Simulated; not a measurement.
# GeBr2: from a guess to a relaxed structure

Aim: relax a trial structure of GeBr2 and see where it ends.

Method: DFT PBE, scalar-relativistic, plane waves, PAW.

## 1. The structure to begin with

Symmetry: Fm-3m, No. 225, cubic system. Conventional cell: a = 6.604 Å, b = 6.604 Å, c = 6.604 Å, α = 90.00°, β = 90.00°, γ = 90.00°. Ge (site symmetry m-3m) has 8 Br at 2.86 Å as nearest neighbours. Around Br (site symmetry -43m) lie 4 Ge at 2.86 Å.

As a file:

```cif
data_structure
_symmetry_space_group_name_H-M 'P 1'
_symmetry_Int_Tables_number 1
_cell_length_a 4.6695
_cell_length_b 4.6695
_cell_length_c 4.6695
_cell_angle_alpha 60.000
_cell_angle_beta 60.000
_cell_angle_gamma 60.000
_cell_volume 71.99
loop_
_atom_site_label
_atom_site_type_symbol
_atom_site_fract_x
_atom_site_fract_y
_atom_site_fract_z
_atom_site_occupancy
Ge1 Ge 0.00000 0.00000 0.00000 1
Br1 Br 0.25000 0.25000 0.25000 1
Br2 Br 0.75000 0.75000 0.75000 1
```

A structure generator made this guess: ordered vacancies on the cation sites of caesium chloride (Fm-3m, No. 225). The dimensions are guesses.

## 2. A first look at the guess

Input file input.yaml:

```yaml
crystal:
  lattice:
    - [0.0, 3.3018026, 3.3018026]
    - [3.3018026, 0.0, 3.3018026]
    - [3.3018026, 3.3018026, 0.0]
  atoms:
    - { symbol: Ge, position: [0.0, 0.0, 0.0] }
    - { symbol: Br, position: [0.25, 0.25, 0.25] }
    - { symbol: Br, position: [0.75, 0.75, 0.75] }
basis:
  ecutwfc: 420
kpoints:
  mp_grid: { grid: [4, 4, 4] }
hamiltonian:
  xc: pbe
scf:
  occupations: { method: gaussian, width: 0.1 }
  lower_state_search: "off"
output:
  forces: true
  stress: true
  eigenvalues: true
```

Command:

```console
> dft run input.yaml --threads 1 --pin off --max-ram 2048MiB --backend cpu --events-out ev --progress --plain --runs-dir out
```

Output, shortened:

```text
[...]
SCF converged after 6 iterations
Free energy (F): -9862.115787 eV
[...]
E sigma→0 (E₀):  -9862.115787 eV
Fermi energy:    6.951947 eV
[...]
--- Forces (eV/Å), atoms counted from 1 ---
  atom   1  Ge    -0.00000000     0.00000000     0.00000000
  atom   2  Br     0.00000000    -0.00000000     0.00000000
  atom   3  Br    -0.00000000    -0.00000000     0.00000000
[...]
--- Stress (GPa, compression-positive) ---
        9.565232      -0.000000      -0.000000
       -0.000000       9.565232      -0.000000
       -0.000000      -0.000000       9.565232
  P = ⅓ Tr σ = 9.5652 GPa (95.652 kbar)
--- Band table (eV; the first three rows and the last of 8) ---
  k-point 0: bands = ["-18.2956", "-18.2956", "-18.2956", "-18.2932", "-18.2932", "-9.5116", "-7.3064", "0.6636", "2.7562", "2.7562", "2.7562", "4.2929", "4.2929", "4.2929", "8.1526", "8.1526", "8.1526", "12.9230"]
[...]
```

Wall time 0.89 s (1 thread of Arm Neoverse V2, shared host); peak memory 0.29 GiB.

Read-out: pressure 9.6 GPa, largest force 0.00 eV/Å, gap on this mesh 1.67 eV. A cheap, loose relaxation comes first.

## 3. Coarse relaxation

input.yaml, as its differences from that of step 2:

```diff
@@ -22 +22,6 @@
   eigenvalues: true
+relax:
+  adjacent_minimum: "off"
+  f_tol: 0.04
+  max_steps: 70
+  cell: { stress_tol: 0.4 }
```

Command:

```console
> dft run input.yaml --threads 1 --pin off --max-ram 2048MiB --backend cpu --events-out ev --progress --plain --runs-dir out
```

Output, shortened:

```text
Warning: RAYON_NUM_THREADS=1 ignored (pool sized by the plan → 1); use --threads N
[...]
Pseudopotentials: kind: paw
Pseudopotential: Ge, paw, valence charge 14, recommended cutoff 420 eV (normal), Ge.paw
Pseudopotential: Br, paw, valence charge 7, recommended cutoff 420 eV (normal), Br.paw
Functional definition: PBE
[...]
Crystal: 3 atoms, lattice volume = 71.992 Å³
Basis set: ecut = 420 eV, 1411 PW (Γ), exchange–correlation on 64×64×64 points (8 copies of the dense FFT grid, shifted against one another)
Bands: 18, of which v1, the nominal top of the filled ones, is band 14 counted from 1 (13 counted from 0)
Symmetry: 48 space group operations
Space group: Fm-3m (ITA 225), of the structure as read, at distance tolerance 4.2e-5 Å
k-points: 8 of 64
[...]
SCF iter   1: F=—  HF=-9862.116043 eV  |F-HF|=—  |Δ(HF+E_count)|=         —  Δρ=9.94e-4  dr2=4.56e-4  ethr=1.77e-3  ⟨swp⟩=6.9  Hψ=745  notcnv=0
[...]
       -0.000000       0.323089      -0.000000
       -0.000000      -0.000000       0.323089
  P = ⅓ Tr σ = 0.3231 GPa (3.231 kbar)
--- Band table (eV; the first three rows and the last of 8) ---
  k-point 0: bands = ["-20.6016", "-20.6016", "-20.6003", "-20.6003", "-20.6003", "-10.5653", "-9.1298", "-1.8915", "1.4303", "1.4303", "1.4303", "2.6293", "2.6293", "2.6293", "6.1982", "6.1982", "6.1982", "11.1251"]
[...]
--- Relaxed structure (3 steps of the walk, 3 accepted, 1 SCFs on fresh bases) ---
  F+E_penalty+E_count = -9862.46776747 eV   max|allowed force component| = 3.377e-16 eV/Å   (the final SCF, on the basis selected at the relaxed cell)
  cell:  # Å, volume = 85.0686 Å³
    - [9.235361809623255e-34, 3.490704667477947, 3.490704667477947]
    - [3.490704667477947, 8.216287403044138e-34, 3.490704667477947]
    - [3.490704667477947, 3.490704667477947, 6.114446439474708e-34]
  atoms:
    - { symbol: Ge, position: [-1.292568870927688e-33, 6.971203468713729e-34, 6.50942706230271e-34] }
    - { symbol: Br, position: [0.25, 0.25, 0.25] }
    - { symbol: Br, position: [0.75, 0.75, 0.75] }
```

Run time: 3.8 s. Hardware: 1 thread of Arm Neoverse V2, shared host; peak memory 0.32 GiB.

Relaxation path:

```
step  E - E(step 1) (eV/cell)  largest force component (eV/Å)  pressure (GPa)  volume (Å³)
   1                   0.0000                          0.0000            9.57        71.99
   2                  -0.3405                          0.0000            1.29        83.04
   3                  -0.3502                          0.0000            0.29        85.07
   4                  -0.3520                          0.0000            0.32        85.07
```

Step 1 is the start. Step 4 repeats the geometry before it on a plane-wave basis chosen anew for that cell, so its energy need not be comparable with the rows above.

Lengths and angles in the start's conventional setting:

|  | before | after | change |
| --- | --- | --- | --- |
| a (Å) | 6.604 | 6.981 | +5.7 % |
| b (Å) | 6.604 | 6.981 | +5.7 % |
| c (Å) | 6.604 | 6.981 | +5.7 % |
| volume (Å³/atom) | 24.00 | 28.36 | +18.2 % |
| shortest distance (Å) | 2.859 | 3.023 | +5.7 % |
| space group (0.01 Å) | Fm-3m | Fm-3m | same |

Forces and stress were held to the start's 48 operations: a distortion of lower symmetry was not tested.

## 4. Final relaxation

The end of the coarse run is made exact in the group found at a tolerance of 0.06 Å and reduced to its primitive cell.

Input file input.yaml:

```yaml
crystal:
  lattice:
    - [0.0, 3.4907046675, 3.4907046675]
    - [3.4907046675, 0.0, 3.4907046675]
    - [3.4907046675, 3.4907046675, 0.0]
  atoms:
    - { symbol: Ge, position: [0.0, 0.0, 0.0] }
    - { symbol: Br, position: [0.25, 0.25, 0.25] }
    - { symbol: Br, position: [0.75, 0.75, 0.75] }
basis:
  ecutwfc: 420
kpoints:
  mp_grid: { grid: [8, 8, 8] }
hamiltonian:
  xc: pbe
scf:
  occupations: { method: gaussian, width: 0.02 }
output:
  forces: true
  stress: true
  eigenvalues: true
relax:
  adjacent_minimum: "off"
  f_tol: 0.01
  max_steps: 80
  cell: { stress_tol: 0.05 }
```

Command:

```console
> dft run input.yaml --threads 1 --pin off --max-ram 2048MiB --backend cpu --events-out ev --progress --plain --runs-dir out
```

Output, shortened:

```text
Warning: RAYON_NUM_THREADS=1 ignored (pool sized by the plan → 1); use --threads N
[...]
[... 4 set-up lines as earlier in the session ...]
[...]
Crystal: 3 atoms, lattice volume = 85.069 Å³
Basis set: ecut = 420 eV, 1687 PW (Γ), exchange–correlation on 72×72×72 points (8 copies of the dense FFT grid, shifted against one another)
Bands: 18, of which v1, the nominal top of the filled ones, is band 14 counted from 1 (13 counted from 0)
[... 1 set-up line as earlier in the session ...]
Space group: Fm-3m (ITA 225), of the structure as read, at distance tolerance 4.4e-5 Å
k-points: 29 of 512
[...]
SCF iter   1: F=—  HF=-9862.472982 eV  |F-HF|=—  |Δ(HF+E_count)|=         —  Δρ=1.06e-3  dr2=9.18e-4  ethr=1.77e-3  ⟨swp⟩=7.4  Hψ=2747  notcnv=0
[...]
  P = ⅓ Tr σ = -0.0049 GPa (-0.049 kbar)
--- Band table (eV; the first three rows and the last of 29) ---
  k-point 0: bands = ["-20.7018", "-20.7018", "-20.7003", "-20.7003", "-20.7003", "-10.6171", "-9.2128", "-2.0012", "1.3694", "1.3694", "1.3694", "2.5543", "2.5543", "2.5543", "6.1092", "6.1092", "6.1092", "11.0206"]
[...]
--- Relaxed structure (2 steps of the walk, 2 accepted, 1 SCFs on fresh bases) ---
  F+E_penalty+E_count = -9862.47244283 eV   max|allowed force component| = 3.917e-16 eV/Å   (the final SCF, on the basis selected at the relaxed cell)
  cell:  # Å, volume = 85.7536 Å³
    - [3.244318911570239e-35, 3.5000489395140506, 3.5000489395140506]
    - [3.5000489395140506, -1.8510531213253512e-35, 3.5000489395140506]
    - [3.5000489395140506, 3.5000489395140506, 5.09537203289559e-35]
  atoms:
    - { symbol: Ge, position: [-3.9080945173494597e-35, 3.601577300302443e-35, 2.98854286620841e-35] }
    - { symbol: Br, position: [0.24999999999999997, 0.24999999999999997, 0.24999999999999997] }
    - { symbol: Br, position: [0.7499999999999999, 0.7499999999999999, 0.7499999999999999] }
```

Run time: 8.7 s. Hardware: 1 thread of Arm Neoverse V2, shared host; peak memory 0.36 GiB.

The steps of the relaxation:

```csv
step,E - E(step 1) (eV/cell),largest force component (eV/Å),pressure (GPa),volume (Å³)
1,0.0000,0.0000,0.30,85.07
2,-0.0006,0.0000,0.00,85.75
3,-0.0006,0.0000,0.00,85.75
```

Step 1 is the start. Step 3 repeats the geometry before it on a plane-wave basis chosen anew for that cell, so its energy need not be comparable with the rows above.

Lengths and angles in the start's conventional setting:

|  | before | after | change |
| --- | --- | --- | --- |
| a (Å) | 6.981 | 7.000 | +0.3 % |
| b (Å) | 6.981 | 7.000 | +0.3 % |
| c (Å) | 6.981 | 7.000 | +0.3 % |
| volume (Å³/atom) | 28.36 | 28.58 | +0.8 % |
| shortest distance (Å) | 3.023 | 3.031 | +0.3 % |
| space group (0.01 Å) | Fm-3m | Fm-3m | same |

Forces and stress were held to the start's 48 operations: a distortion of lower symmetry was not tested.

## 5. Summary of results

| quantity | value |
| --- | --- |
| symmetry at the end (tolerance 0.02 Å) | space group Fm-3m (No. 225) |
| conventional cell | a = 7.000 Å, b = 7.000 Å, c = 7.000 Å, α = 90.00°, β = 90.00°, γ = 90.00° |
| volume | 28.58 Å³/atom |
| energy over the elements | -0.38 eV/atom |
| gap on the mesh | 1.79 eV |

In words: The space group Fm-3m (No. 225) is kept, and the volume per atom grows by 19.1 % from the first guess. It lies below the elements, which doesn't yet make it stable: competing phases were not computed in this session. No finished test with a distortion of lower symmetry is shown, so the end may be a saddle point.
